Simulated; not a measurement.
**LaSi2 (ThSi2 type): exact exchange against the cheap answer**

An exercise on one series of results from a longer session: the logs are not shown, and one member is left open.

Program: an electronic-structure code. Level of theory: DFT at several levels, plane waves, PAW. These are calculated values, not measurements.

1 further run of the same task is left out (set aside as unsound or not needed).

## The system as given

It takes space group I4_1/amd (No. 141, tetragonal). Conventional cell: a = 4.269 Å, b = 4.269 Å, c = 13.828 Å, α = 90.00°, β = 90.00°, γ = 90.00°. La (site symmetry -4m2) has 12 Si at 3.13 to 3.24 Å as nearest neighbours. Si (site symmetry 2mm) has 3 Si at 2.34 to 2.41 Å and 6 La at 3.13 to 3.24 Å as nearest neighbours.

As a file:

```cif
data_structure
_symmetry_space_group_name_H-M 'P 1'
_symmetry_Int_Tables_number 1
_cell_length_a 7.5442
_cell_length_b 7.5442
_cell_length_c 7.5442
_cell_angle_alpha 147.130
_cell_angle_beta 147.130
_cell_angle_gamma 47.171
_cell_volume 126.00
loop_
_atom_site_label
_atom_site_type_symbol
_atom_site_fract_x
_atom_site_fract_y
_atom_site_fract_z
_atom_site_occupancy
La1 La 0.00000 0.00000 0.00000 1
La2 La 0.75000 0.25000 0.50000 1
Si1 Si 0.41546 0.41546 0.00000 1
Si2 Si 0.16546 0.66546 0.50000 1
Si3 Si 0.33454 0.83454 0.50000 1
Si4 Si 0.58454 0.58454 0.00000 1
```

An earlier run on this cell at PBE gave 3.01 GPa at 21.000 Å³/atom (8×8×8 mesh), a metal on this mesh. The cell is compressed at this level.

All runs below keep this geometry.

Levels to run, all on a 6×6×6 mesh: PBE; revPBE0; HSE06 form (fraction 0.35, screening 0.5 Å⁻¹); r²SCAN0; PBE0 form (fraction 0.35). Hardware: 8 threads of Arm Neoverse V1, shared host.

Set-up of the first run:

input.yaml reads:

```yaml
crystal:
  lattice:
    - [-2.1344529166, 2.1344529166, 6.9139959839]
    - [2.1344529166, -2.1344529166, 6.9139959839]
    - [2.1344529166, 2.1344529166, -6.9139959839]
  atoms:
    - { symbol: La, position: [0.0, 0.0, 0.0] }
    - { symbol: La, position: [0.75, 0.25, 0.5] }
    - { symbol: Si, position: [0.4154563898, 0.4154563898, 0.0] }
    - { symbol: Si, position: [0.1654563898, 0.6654563898, 0.5] }
    - { symbol: Si, position: [0.3345436102, 0.8345436102, 0.5] }
    - { symbol: Si, position: [0.5845436102, 0.5845436102, 0.0] }
basis:
  ecutwfc: 420
  ecutrho_ratio: 4
kpoints:
  mp_grid: { grid: [6, 6, 6] }
hamiltonian:
  xc: pbe
scf:
  occupations: { method: gaussian, width: 0.05 }
output:
  forces: true
  stress: true
  eigenvalues: true
  populations: true
  hubbard: { sites: [{ species: La, l: f }] }
  write_density: true
  write_potential: true
  elf: true
  volumetric_format: npy
```

Command:

```sh
> dft run input.yaml --threads 8 --pin off --max-ram 12288MiB --backend cpu --events-out ev --progress --plain --runs-dir out
```

Steps of the session up to this table: PBE; revPBE0; HSE06 form (fraction 0.35, screening 0.5 Å⁻¹); r²SCAN0; PBE0 form (fraction 0.35).

One table of the session follows, with a row left open; its other results are not shown here.

```
                                        level  pressure (GPa)
                                          PBE             3.0
                                      revPBE0             3.0
HSE06 form (fraction 0.35, screening 0.5 Å⁻¹)             2.4
                                      r²SCAN0             2.5
                    PBE0 form (fraction 0.35)               ?
```

**Question.** Estimate the row for PBE0 form (fraction 0.35).

The run gave: pressure (GPa): 1.6. In the column «pressure (GPa)» it is the lowest.

Every hybrid shown leaves the cell metallic on this mesh. «metal» means no gap on the mesh; bands that overlap can still move apart without opening one. The cutoffs differ: 500 eV for r²SCAN0, 420 eV otherwise. Gaps are over this coarse mesh alone, and total energies of different levels can't be compared. The program warned that the SCF threshold is loose for the stress of this hybrid run. For a metal under a hybrid functional this mesh is coarse.

Limits of these values: Warnings in the runs' records: stress scf threshold loose, filled band counts differ across k points, stress exchange threshold loose.

Time and hardware: 6 timed runs behind this (inputs of 6 atoms) needed 1.5 s to 1.7 min of wall time each (median 75 s), on 8 threads of Arm Neoverse V1. For example: PBE single point, 1.5 s; PBE fixed-volume relaxation, 15 s; revPBE0 single point, 90 s; r2SCAN0 single point, 1.7 min. This isn't a like-for-like benchmark. The machines were shared, and the program was a development build.
